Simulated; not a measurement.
Structure optimisation: strontium, simple cubic

All numbers below come from DFT, BLYP, plane waves (420 eV) with PAW, scalar-relativistic. The PAW files were generated under PBE, with cores re-solved for the functional.

k-point mesh 8×8×8, Fermi-Dirac smearing 0.1 eV, no spin polarisation. Cell and atoms relax.

Starting structure:

```yaml
crystal:
  lattice:
    - [3.9327266275, 0.0, 0.0]
    - [0.0, 3.9327266275, 0.0]
    - [0.0, 0.0, 3.9327266275]
  atoms:
    - { symbol: Sr, position: [0.0, 0.0, 0.0] }
hamiltonian:
  xc: blyp
  pseudopotentials:
    kind: paw
    paw:
      Sr: "pseudopotentials/Sr.paw"
basis:
  ecutwfc: 420
  fft_grid_basis: typed
kpoints:
  mp_grid: { grid: [8, 8, 8], shift: [0, 0, 0] }
magnetization:
  spin_polarized: false
scf:
  occupations: { method: fermi_dirac, width: 0.1 }
relax:
  max_steps: 60
  f_tol: 0.01
  cell: {}
```

Task: What cell does the relaxation end in?

Result: Pm-3m with a = 3.966 Å; 62.40 Å³ per atom against 60.82 at the start (2.6 %).

Task: How much energy does the relaxation gain?

Result: 0.8 meV per atom.

Path of the relaxation (the plane waves are chosen anew near the end, which can shift the energy a little):

```csv
step,E − E(final) (meV/atom),V (Å³/atom),P (GPa),max force (eV/Å)
0,0.76,60.825,0.15,0.000
1,0.50,61.133,0.12,0.000
2,0.01,62.399,0.01,0.000
3,0.00,62.399,0.01,0.000
```

Time and hardware: the BLYP relaxation behind this took 1.7 s (wall time) on 2 threads of Intel Xeon 6975P-C (Granite Rapids). The host was shared with other jobs. The program was a development build.
